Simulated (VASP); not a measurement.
# PbS (Galena) with LDA: from relaxation to properties, part 2 of 5

What structure and properties does LDA give PbS (Galena), and how near are they to the measured ones? The start is a cell from a database of measured crystal structures.

VASP 6.6.1; LDA; plane waves and PAW (Pb_d, S).

So far, gap on the k-mesh (eV): step 2 (full relaxation (LDA)) 0.847; step 3 (second relaxation) 0.847.

The database entry behind the starting cell differs from later determinations by our own check (about 0.1 % short), so it need not match the best structure at ambient conditions.

## 4. Single point with fields (LDA)

A single point on the relaxed cell gives a clean self-consistent state, with density, ELF and potential written out.

File INCAR:

```
SYSTEM = PbS
PREC = Accurate
ENCUT = 400
EDIFF = 1E-06
NELM = 100
ISMEAR = 0
SIGMA = 0.05
LREAL = .FALSE.
ALGO = Normal
GGA = CA
NBANDS = 16
LORBIT = 11
LWAVE = .FALSE.
LCHARG = .TRUE.
ISIF = 2
LELF = .TRUE.
LVHAR = .TRUE.
```

File POSCAR:

```
PbS
1.0
    0.0000000000      2.9227492071      2.9227492071
    2.9227492071      0.0000000000      2.9227492071
    2.9227492071      2.9227492071      0.0000000000
Pb S
1 1
Direct
    0.0000000000      0.0000000000      0.0000000000
    0.5000000000      0.5000000000      0.5000000000
```

File KPOINTS:

```
Automatic mesh
0
Gamma
7 7 7
0 0 0
```

Potentials, in the order of the species: Pb_d and S (LDA family, release 64).

Started as:

```sh
> mpirun -np 2 vasp_std
```

The program printed:

```text
[banner, memory and clock lines left out]
running    2 mpi-ranks, on    1 nodes
 distrk:  each k-point on    2 cores,    1 groups
 distr:  one band on    1 cores,    2 groups

 POSCAR found type information on POSCAR PbS
 POSCAR found :  2 types and       2 ions
 LDA part: xc-table for (Slater(with rela. corr.)+CA(PZ))
 , standard interpolation
 POSCAR, INCAR and KPOINTS ok, starting setup
 FFT: planning ... GRIDC
 FFT: planning ... GRID_SOFT
 FFT: planning ... GRID
 WAVECAR not read
 entering main loop
       N       E                     dE             d eps       ncg     rms          rms(c)
[... 1 cycle as in an earlier step ...]
DAV:   2    -0.856135617681E+00   -0.14030E+03   -0.13557E+03   664   0.301E+02
[... 1 cycle as in an earlier step ...]
DAV:   4    -0.104167266893E+02   -0.17683E+00   -0.17678E+00   776   0.134E+01
[... 1 cycle as in an earlier step ...]
DAV:   6    -0.100139625651E+02    0.41100E+00   -0.12470E+00   992   0.821E+00    0.346E+00
[... 1 cycle as in an earlier step ...]
DAV:   8    -0.100029326106E+02    0.33350E-02   -0.99206E-03   816   0.106E+00    0.103E-01
DAV:   9    -0.100026425018E+02    0.29011E-03   -0.17170E-03  1040   0.343E-01    0.784E-02
[... 1 cycle as in an earlier step ...]
DAV:  11    -0.100026636412E+02    0.46885E-05   -0.18280E-05   912   0.508E-02    0.122E-02
DAV:  12    -0.100026635947E+02    0.46519E-07   -0.85446E-07   528   0.126E-02
   1 F= -.10002664E+02 E0= -.10002664E+02  d E =-.156232E-15
```

Run time: 6.4 s. Hardware: 2 MPI ranks of AMD EPYC 7R43, shared host; peak memory 0.18 GiB.

From OUTCAR (step 4):

```text
The static configuration has the point symmetry O_h .

 Found     20 irreducible k-points:

   NELECT =      20.0000    total number of electrons

 E-fermi :   6.1454

  Total       -0.0136336     -0.0136336     -0.0136336      0.0000000      0.0000000     -0.0000000
  in kB       -0.4374382     -0.4374382     -0.4374382      0.0000000      0.0000000     -0.0000000
  external PRESSURE =      -0.4374382 kB  Pullay stress =       0.0000000 kB

 POSITION                                       TOTAL-FORCE (eV/Angst)
 -----------------------------------------------------------------------------------
      0.00000      0.00000      0.00000         0.000000      0.000000      0.000000
      2.92275      2.92275      2.92275        -0.000000     -0.000000     -0.000000
 -----------------------------------------------------------------------------------
    total drift:                                0.000000      0.000000      0.000000

[... 18 parts as in an earlier step ...]
```

Numbers from this step:

```yaml
scf_cycles: 12
```

Valence electrons inside each PAW sphere by angular momentum. Sphere charges, by row:

```tsv
atom	s (e)	p (e)	d (e)	tot (e)
Pb1	1.479	0.553	9.845	11.88
S2	1.354	2.322	0	3.676
```

ELF in the ac plane of the conventional cell at fractional y = 0.000, with atoms of Pb and S within 0.2 Å of it. It is the smooth field of the valence electrons, not physical close to the nuclei.

Values, 16 rows by 16 columns, each cell a mean:
```
0.20 0.27 0.46 0.30 0.38 0.75 0.83 0.64 0.56 0.78 0.83 0.56 0.26 0.42 0.37 0.21
0.35 0.44 0.43 0.24 0.30 0.66 0.82 0.83 0.82 0.84 0.77 0.46 0.21 0.35 0.45 0.37
0.43 0.39 0.28 0.15 0.18 0.44 0.66 0.75 0.77 0.72 0.56 0.27 0.13 0.22 0.35 0.42
0.27 0.24 0.17 0.09 0.08 0.18 0.30 0.38 0.39 0.34 0.23 0.11 0.07 0.13 0.21 0.26
0.58 0.52 0.37 0.18 0.09 0.15 0.24 0.30 0.32 0.28 0.20 0.11 0.11 0.27 0.46 0.56
0.83 0.80 0.68 0.37 0.17 0.28 0.43 0.46 0.45 0.45 0.36 0.20 0.23 0.56 0.77 0.83
0.73 0.82 0.80 0.52 0.24 0.39 0.44 0.27 0.23 0.35 0.45 0.28 0.34 0.72 0.84 0.78
0.42 0.73 0.83 0.58 0.27 0.43 0.35 0.20 0.36 0.23 0.45 0.32 0.39 0.77 0.82 0.56
0.56 0.78 0.83 0.56 0.26 0.42 0.37 0.21 0.20 0.27 0.46 0.30 0.38 0.75 0.83 0.64
0.82 0.84 0.77 0.46 0.21 0.35 0.45 0.37 0.35 0.44 0.43 0.24 0.30 0.66 0.82 0.83
0.77 0.72 0.56 0.27 0.13 0.22 0.35 0.42 0.43 0.39 0.28 0.15 0.18 0.44 0.66 0.75
0.39 0.34 0.23 0.11 0.07 0.13 0.21 0.26 0.27 0.24 0.17 0.09 0.08 0.18 0.30 0.38
0.32 0.28 0.20 0.11 0.11 0.27 0.46 0.56 0.58 0.52 0.37 0.18 0.09 0.15 0.24 0.30
0.45 0.45 0.36 0.20 0.23 0.56 0.77 0.83 0.83 0.80 0.68 0.37 0.17 0.28 0.43 0.46
0.23 0.35 0.45 0.28 0.34 0.72 0.84 0.78 0.73 0.82 0.80 0.52 0.24 0.39 0.44 0.27
0.36 0.23 0.45 0.32 0.39 0.77 0.82 0.56 0.42 0.73 0.83 0.58 0.27 0.43 0.35 0.20
```
Columns run along a (5.8 Å), rows up along c (5.8 Å), edges of the conventional cell, whose origin can differ from the input's. Atoms in or near the plane, at fractional coordinates: Pb at (0.00, 0.00), Pb at (0.50, 0.50), S at (0.50, 0.00), S at (0.00, 0.50).

Valence density in the ac plane of the conventional cell at fractional y = 0.000, with atoms of Pb and S within 0.2 Å of it. It is the smooth field of the valence electrons, not physical close to the nuclei.

Values in e/Å³, 16 rows by 16 columns, each cell a mean:
```
6.3 3.9 1.3 0.3 0.2 0.5 1.0 0.8 0.6 1.0 0.7 0.3 0.2 0.7 2.6 5.5
3.0 1.8 0.6 0.2 0.2 0.3 0.7 1.0 1.0 0.9 0.5 0.2 0.2 0.4 1.2 2.6
0.8 0.5 0.2 0.1 0.1 0.2 0.3 0.5 0.6 0.4 0.2 0.1 0.1 0.2 0.4 0.7
0.3 0.2 0.1 0.1 0.1 0.1 0.2 0.2 0.3 0.2 0.1 0.1 0.1 0.1 0.2 0.2
0.3 0.3 0.2 0.1 0.1 0.1 0.2 0.3 0.4 0.3 0.2 0.1 0.1 0.1 0.2 0.3
0.8 0.6 0.3 0.2 0.1 0.2 0.6 1.3 1.5 0.9 0.4 0.2 0.1 0.2 0.5 0.7
1.0 1.0 0.6 0.3 0.2 0.5 1.8 3.9 4.5 2.8 0.9 0.3 0.2 0.4 0.9 1.0
0.2 1.0 0.8 0.3 0.3 0.8 3.0 6.3 7.4 4.5 1.5 0.4 0.3 0.6 1.0 0.6
0.6 1.0 0.7 0.3 0.2 0.7 2.6 5.5 6.3 3.9 1.3 0.3 0.2 0.5 1.0 0.8
1.0 0.9 0.5 0.2 0.2 0.4 1.2 2.6 3.0 1.8 0.6 0.2 0.2 0.3 0.7 1.0
0.6 0.4 0.2 0.1 0.1 0.2 0.4 0.7 0.8 0.5 0.2 0.1 0.1 0.2 0.3 0.5
0.3 0.2 0.1 0.1 0.1 0.1 0.2 0.2 0.3 0.2 0.1 0.1 0.1 0.1 0.2 0.2
0.4 0.3 0.2 0.1 0.1 0.1 0.2 0.3 0.3 0.3 0.2 0.1 0.1 0.1 0.2 0.3
1.5 0.9 0.4 0.2 0.1 0.2 0.5 0.7 0.8 0.6 0.3 0.2 0.1 0.2 0.6 1.3
4.5 2.8 0.9 0.3 0.2 0.4 0.9 1.0 1.0 1.0 0.6 0.3 0.2 0.5 1.8 3.9
7.4 4.5 1.5 0.4 0.3 0.6 1.0 0.6 0.2 1.0 0.8 0.3 0.3 0.8 3.0 6.3
```
Columns run along a (5.8 Å), rows up along c (5.8 Å), edges of the conventional cell, whose origin can differ from the input's. Atoms in or near the plane, at fractional coordinates: Pb at (0.00, 0.00), Pb at (0.50, 0.50), S at (0.50, 0.00), S at (0.00, 0.50).

Electrostatic potential energy in the ac plane of the conventional cell at fractional y = 0.000, with atoms of Pb and S within 0.2 Å of it. With pseudopotentials it is smooth inside the atoms' cores, unlike the true potential.

Values in eV, 16 rows by 16 columns, each cell a mean:
```
-89 -72 -34  -5   0  -4 -38 -81 -88 -61 -14   0  -1 -17 -56 -84
-61 -44 -16  -2   1   0 -12 -38 -46 -24  -3   1   0  -7 -31 -56
-20 -11  -3   1   3   2   0  -4  -6  -2   1   3   2  -1  -7 -17
 -2  -1   1   2   3   3   1   0   0   1   2   3   3   2   0  -1
 -1   1   2   3   2   1  -2  -5  -6  -3   0   2   3   3   1   0
-18  -8   0   2   1  -3 -16 -34 -38 -24  -7   0   2   1  -3 -14
-70 -42  -8   1  -1 -11 -44 -72 -77 -59 -24  -3   1  -2 -24 -61
-91 -70 -18  -1  -2 -20 -61 -89 -91 -77 -38  -6   0  -6 -46 -88
-88 -61 -14   0  -1 -17 -56 -84 -89 -72 -34  -5   0  -4 -38 -81
-46 -24  -3   1   0  -7 -31 -56 -61 -44 -16  -2   1   0 -12 -38
 -6  -2   1   3   2  -1  -7 -17 -20 -11  -3   1   3   2   0  -4
  0   1   2   3   3   2   0  -1  -2  -1   1   2   3   3   1   0
 -6  -3   0   2   3   3   1   0  -1   1   2   3   2   1  -2  -5
-38 -24  -7   0   2   1  -3 -14 -18  -8   0   2   1  -3 -16 -34
-77 -59 -24  -3   1  -2 -24 -61 -70 -42  -8   1  -1 -11 -44 -72
-91 -77 -38  -6   0  -6 -46 -88 -91 -70 -18  -1  -2 -20 -61 -89
```
Columns run along a (5.8 Å; values clipped at the 3rd and 97th percentile), rows up along c (5.8 Å), edges of the conventional cell, whose origin can differ from the input's. Atoms in or near the plane, at fractional coordinates: Pb at (0.00, 0.00), Pb at (0.50, 0.50), S at (0.50, 0.00), S at (0.00, 0.50).

In this run the pressure is -0.04 GPa, small enough to go on.

## 5. Band structure (LDA)

Levels along the symmetry lines show where the bands peak and cross; KPOINTS_OPT computes them in the converged potential.

File INCAR:

```
SYSTEM = PbS
PREC = Accurate
ENCUT = 400
EDIFF = 1E-06
NELM = 100
ISMEAR = 0
SIGMA = 0.05
LREAL = .FALSE.
ALGO = Normal
GGA = CA
NBANDS = 22
LORBIT = 11
LWAVE = .FALSE.
LCHARG = .FALSE.
KPAR = 2
```

POSCAR is that of step 4.

KPOINTS is that of step 4.

File KPOINTS_OPT:

```
Line mode
16
Line-mode
Reciprocal
  0.00000000   0.00000000   0.00000000 GAMMA
  0.50000000   0.00000000   0.50000000 X

  0.50000000   0.00000000   0.50000000 X
  0.50000000   0.25000000   0.75000000 W

  0.50000000   0.25000000   0.75000000 W
  0.37500000   0.37500000   0.75000000 K

  0.37500000   0.37500000   0.75000000 K
  0.00000000   0.00000000   0.00000000 GAMMA

  0.00000000   0.00000000   0.00000000 GAMMA
  0.50000000   0.50000000   0.50000000 L

  0.50000000   0.50000000   0.50000000 L
  0.62500000   0.25000000   0.62500000 U

  0.62500000   0.25000000   0.62500000 U
  0.50000000   0.25000000   0.75000000 W

  0.50000000   0.25000000   0.75000000 W
  0.50000000   0.50000000   0.50000000 L

  0.50000000   0.50000000   0.50000000 L
  0.37500000   0.37500000   0.75000000 K

  0.62500000   0.25000000   0.62500000 U
  0.50000000   0.00000000   0.50000000 X
```

Started as:

```sh
> mpirun -np 2 vasp_std
```

The program printed:

```text
[... set-up lines as in an earlier step ...]
 entering main loop
       N       E                     dE             d eps       ncg     rms          rms(c)
DAV:   1     0.160781519758E+03    0.16078E+03   -0.78440E+03   898   0.803E+02
DAV:   2     0.216844913891E+01   -0.15861E+03   -0.14948E+03   962   0.258E+02
DAV:   3    -0.100891242466E+02   -0.12258E+02   -0.12148E+02  1088   0.763E+01
DAV:   4    -0.104127109111E+02   -0.32359E+00   -0.32331E+00  1060   0.127E+01
DAV:   5    -0.104249398647E+02   -0.12229E-01   -0.12228E-01  1278   0.247E+00    0.484E+00
DAV:   6    -0.100138438380E+02    0.41110E+00   -0.90704E-01  1374   0.598E+00    0.343E+00
DAV:   7    -0.100064814556E+02    0.73624E-02   -0.96542E-02  1086   0.127E+00    0.184E+00
DAV:   8    -0.100030166554E+02    0.34648E-02   -0.95669E-03  1086   0.773E-01    0.123E-01
DAV:   9    -0.100026410569E+02    0.37560E-03   -0.17246E-03  1364   0.275E-01    0.856E-02
DAV:  10    -0.100026706916E+02   -0.29635E-04   -0.14140E-04  1000   0.595E-02    0.691E-02
DAV:  11    -0.100026635765E+02    0.71151E-05   -0.22249E-05  1138   0.388E-02    0.129E-02
DAV:  12    -0.100026635942E+02   -0.17690E-07   -0.50547E-07   632   0.695E-03
   1 F= -.10002664E+02 E0= -.10002664E+02  d E =-.129036E-17
 Start KPOINTS_OPT (optional k-point list driver)
k-point batch [1-20\160]
       N       E                     dE             ncg
DAV:   1     0.123956394266E+04   -0.62007E+04      918
DAV:   2    -0.185105447239E+04   -0.30906E+04      974
DAV:   3    -0.208758633138E+04   -0.23653E+03     1082
DAV:   4    -0.209374274543E+04   -0.61564E+01     1106
DAV:   5    -0.209397295731E+04   -0.23021E+00     1214
DAV:   6    -0.209398156526E+04   -0.86080E-02     1230
DAV:   7    -0.209398166286E+04   -0.97596E-04     1212
DAV:   8    -0.209398166358E+04   -0.72297E-06      942
[...]
k-point batch [141-160\160]
       N       E                     dE             ncg
DAV:   1     0.110784085332E+04   -0.11194E+05      894
DAV:   2    -0.193522660245E+04   -0.30431E+04      972
DAV:   3    -0.216948317094E+04   -0.23426E+03     1146
DAV:   4    -0.217543562963E+04   -0.59525E+01     1056
DAV:   5    -0.217564716413E+04   -0.21153E+00     1270
DAV:   6    -0.217565330379E+04   -0.61397E-02     1166
DAV:   7    -0.217565334096E+04   -0.37171E-04     1256
DAV:   8    -0.217565334136E+04   -0.40332E-06      922
```

Elapsed: 39 s, on 2 MPI ranks; peak memory 0.23 GiB; 68 s of CPU time.

From OUTCAR (step 5):

```text
   k-points           NKPTS =     20   k-points in BZ     NKDIM =     20   number of bands    NBANDS=     22

   NELECT =      20.0000    total number of electrons

 E-fermi :   6.1667

 k-point     1 :       0.0000    0.0000    0.0000
  band No.  band energies     occupation
    ...
      6      -7.7917      2.00000
      7       0.1896      2.00000
      8       3.8041      2.00000
      9       3.8041      2.00000
     10       3.8041      2.00000
     11      11.3896      0.00000
     12      11.3896      0.00000
     13      11.3896      0.00000
     14      12.7239      0.00000
     15      12.7239      0.00000
    ...

  Total       -0.0136337     -0.0136337     -0.0136337      0.0000000     -0.0000000      0.0000000
  in kB       -0.4374411     -0.4374411     -0.4374411      0.0000000     -0.0000000      0.0000000
  external PRESSURE =      -0.4374411 kB  Pullay stress =       0.0000000 kB

 POSITION                                       TOTAL-FORCE (eV/Angst)
 -----------------------------------------------------------------------------------
      0.00000      0.00000      0.00000        -0.000000      0.000000      0.000000
      2.92275      2.92275      2.92275         0.000000     -0.000000     -0.000000
 -----------------------------------------------------------------------------------
    total drift:                                0.000000      0.000000      0.000000

  FREE ENERGIE OF THE ION-ELECTRON SYSTEM (eV)
  ---------------------------------------------------
  free  energy   TOTEN  =       -10.0026635942 eV

  energy  without entropy=      -10.0026635942  energy(sigma->0) =      -10.00266359

[... 8 parts as in an earlier step ...]

[... 8 further parts left out ...]
```

Spin-orbit coupling is off here; with elements this heavy it splits and shifts levels by tenths of an eV or more.

Numbers from this step:

| Item | Value |
| --- | --- |
| bands | 22 |
| Fermi energy | 6.167 eV |
| least gap on mesh and path | 0.04030 eV |
| least direct gap on mesh and path | 0.04030 eV |
| valence top at k | 0.5, 0.5, 0.5 |
| conduction bottom at k | 0.5, 0.5, 0.5 |
| least direct gap at k | 0.5, 0.5, 0.5 |

The electronic bands at the labelled points (eV, zero at the valence-band top; v1 is the highest filled band, c1 the lowest empty one):

```tsv
point	v4	v3	v2	v1	c1	c2	c3	c4
Γ	-6.05	-2.44	-2.44	-2.44	5.15	5.15	5.15	6.48
0.53 of the way	-7.48	-3.23	-3.23	-2.25	2.52	4.26	4.87	4.87
X	-7.40	-5.70	-3.81	-3.81	3.48	5.55	5.67	5.67
0.53 of the way	-7.93	-5.44	-4.20	-2.54	3.72	3.83	5.19	6.41
W	-8.26	-4.87	-4.87	-1.15	1.97	4.50	4.50	8.07
0.47 of the way	-8.28	-5.14	-4.25	-1.69	2.47	4.15	4.82	6.95
K	-8.31	-5.25	-3.27	-2.75	3.16	4.03	4.97	6.03
0.53 of the way	-7.81	-3.33	-1.94	-0.76	1.40	2.39	3.95	7.25
Γ	-6.05	-2.44	-2.44	-2.44	5.15	5.15	5.15	6.48
0.53 of the way	-7.84	-2.24	-2.24	-1.21	1.96	2.86	2.86	6.69
L	-9.25	-2.00	-2.00	0.00	0.04	1.68	1.68	8.48
0.53 of the way	-8.91	-3.86	-2.61	-1.66	1.72	2.69	3.88	7.49
U	-8.31	-5.25	-3.27	-2.75	3.16	4.03	4.97	6.03
0.47 of the way	-8.29	-5.17	-4.13	-1.83	2.60	4.12	4.85	6.78
W	-8.26	-4.87	-4.87	-1.15	1.97	4.50	4.50	8.07
0.47 of the way	-8.81	-3.93	-3.50	-1.13	1.36	3.41	4.04	7.83
L	-9.25	-2.00	-2.00	0.00	0.04	1.68	1.68	8.48
0.47 of the way	-8.99	-3.57	-2.50	-1.45	1.45	2.49	3.61	7.68
K	-8.31	-5.25	-3.27	-2.75	3.16	4.03	4.97	6.03
jump to U	-8.31	-5.25	-3.27	-2.75	3.16	4.03	4.97	6.03
0.47 of the way	-7.76	-5.57	-3.65	-3.44	3.58	5.08	5.37	5.50
X	-7.40	-5.70	-3.81	-3.81	3.48	5.55	5.67	5.67
```

Of the projections kept (Pb, S), the largest for each band there; the rest of the weight can lie on other orbitals:

```tsv
point	v4	v3	v2	v1	c1	c2	c3	c4
Γ	Pb 0.63	S 0.87	S 0.87	S 0.87	Pb 0.87	Pb 0.87	Pb 0.87	Pb 1.00
X	Pb 0.92	S 0.62	S 0.74	S 0.74	Pb 1.00	S 0.69	Pb 0.61	Pb 0.61
W	Pb 0.94	S 0.66	S 0.66	S 0.79	Pb 0.89	S 0.68	S 0.68	Pb 0.79
K	Pb 0.92	S 0.64	S 0.77	S 0.57	S 0.54	Pb 0.69	S 0.68	Pb 0.88
Γ	Pb 0.63	S 0.87	S 0.87	S 0.87	Pb 0.87	Pb 0.87	Pb 0.87	Pb 1.00
L	Pb 0.88	S 0.94	S 0.94	S 0.60	Pb 0.70	Pb 1.00	Pb 1.00	S 0.65
```

The electronic bands as a text plot (rows in eV, shown from -8.0 to 6.0 only):

```
    5.7 | +     +++                                           +++
    5.2 |+ +  +++ +++   +        ++            ++            +++
    4.6 |+++++     + +++ ++     +  +         ++  ++++       + +
    4.0 |    +++    +  ++  ++++++   +          ++   ++     + +
    3.4 | +     ++++     ++    +     +      + ++      +     + +++
    2.8 |  +  +     +   ++    +      ++    + ++ +    +    ++ +
    2.2 |    +       +++  ++++ +      ++   +++   ++   ++ ++ +
    1.7 |   +              +  +         +++ +      ++  +++ +
    1.1 |                   ++         +             ++   +
    0.5 |                               ++ +           + +
   -0.1 |                                *+             +
   -0.7 |                   **         **  *          ** *
   -1.3 |  **        **    *  **      *     *    *****    *
   -1.9 | *         *  *  * *****   ** ****  *  *       ** *
   -2.4 |*** *          ** *    *******    ** **      ** *****
   -3.0 |   ***    *     **   **             **      **   * ***
   -3.6 |     *****     *    *              *  *     *     *  ***
   -4.2 |      *   **  *   **                *  *   *
   -4.8 |            **  **                   *  ***        *
   -5.4 |       *  **  **                      **            ***
   -6.0 |*       **              ***                            *
   -6.5 | **                    *   *
   -7.1 |   *    *             *     *
   -7.7 |    **** **          *       *                        **
         Γ       X    W  K        Γ      L     U  W     L   K|U X
```

The path lowers the gap by 0.81 eV against the mesh alone, so a band edge lies off the mesh.

(Continued in part 3 of 5.)

[Lines on the potential files, build, host, timing and source positions are cut from VASP's logs without a mark.]

[Logs are printed without paths, hosts, clocks, repeated set-up lines and the standing remarks that a program may print on its own settings, such as how far it seeks lower states.]

[Hosts, paths, dates, database ids (printed as entryN), source tags and the programs' standing remarks are cut or masked in the printed files.]

[A measured line is paired with the nearest computed mode of its activity, which favours agreement.]

[In band tables of VASP the shares of atoms and orbitals are scaled to a sum of 1 inside the atoms' spheres.]
